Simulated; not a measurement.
# Which arrangement of a defect in antifluorite Mg2Si is lowest?

Calculated with an electronic-structure code (density functional theory, PAW, plane waves); no spin–orbit coupling unless a column names it. Supercell Mg65Si32, charge +2, a = 12.649 Å, b = 12.649 Å, c = 12.649 Å, α = 90.00°, β = 90.00°, γ = 90.00°, the single k point (¼, ¼, ¼) without its symmetry partners. All starts hold the same atoms, so total energies compare directly. Each was relaxed with PBEsol in a fixed cell; other functionals are single points on PBEsol atoms.

Starts (places in fractions of the cell):
- start 1: Mg started in the widest void at (0.500, 0.750, 0.500)
- start 2: an added Mg started as a split pair with a Mg atom at (0.375, 0.625, 0.625)

Which start is likely to end lowest, and by about how much?

All starts ended in one structure, by their energies and neighbours.

| start | PBEsol energy above the lowest (eV) | HSE06 energy above the lowest (eV) | moment (μB; PBEsol, HSE06) | nearest atoms at the end (Å) |
| --- | --- | --- | --- | --- |
| start 1 | 0.00 | 0.00 | 0.0; 0 (no spin) | Mg 2.90, Mg 2.90, Mg 2.90, Mg 2.90 |
| start 2 | 0.00 | 0.00 | 0.0; 0 (no spin) | Si 2.63, Si 2.75, Si 2.75, Si 2.76 |

In start 2 an atom moved over 1.2 Å, so the end is another structure than the start's name says. PBEsol nearly closes this host's gap, so charges may not sit on the defect.

Nearest atoms count from the first placed atom, else from the first vacant site. Each end is a point of small forces, not tested as a minimum, and a lower structure may exist that no start reached.

Run times: 4 timed runs behind this (inputs of 97 atoms) took 6.7 to 41 s of wall time each, on one NVIDIA GB200 GPU, with 8 threads of Arm Neoverse V2. For example: PBEsol relaxation, 6.7 s; HSE06 single point (2 runs), 37 to 41 s each. Each time covers all that its run computed. The machines were shared, so the times are rough. The program was a development build.
